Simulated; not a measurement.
**Relaxing titanium (omega (AlB2-type))**

Method: DFT, PBE, plane waves (420 eV) with PAW, scalar-relativistic.

k-point mesh 8×8×11, Fermi-Dirac smearing 0.05 eV, starting moments 1.00 ×3 μB. Cell and atoms relax.

Starting structure:

```cif
data_structure
_symmetry_space_group_name_H-M 'P 1'
_symmetry_Int_Tables_number 1
_cell_length_a 4.6383
_cell_length_b 4.6383
_cell_length_c 2.8433
_cell_angle_alpha 90.000
_cell_angle_beta 90.000
_cell_angle_gamma 120.000
_cell_volume 52.97
loop_
_atom_site_label
_atom_site_type_symbol
_atom_site_fract_x
_atom_site_fract_y
_atom_site_fract_z
_atom_site_occupancy
Ti1 Ti 0.00000 0.00000 0.00000 1
Ti2 Ti 0.33333 0.66667 0.50000 1
Ti3 Ti 0.66667 0.33333 0.50000 1
```

What cell does the relaxation end in?

P6/mmm with a = 4.580 Å, c = 2.830 Å (c/a = 0.618); 17.14 Å³ per atom against 17.66 at the start (-2.9 %).

How much energy does the relaxation gain?

5.5 meV per atom.

Which magnetic state does it end in?

non-magnetic.

A run of the PBE relaxation behind this (3 atoms in its input) took 41 s (wall time) on 2 threads of Arm Neoverse V1, with a peak memory of 0.41 GiB. The host was shared, and the program was a development build.
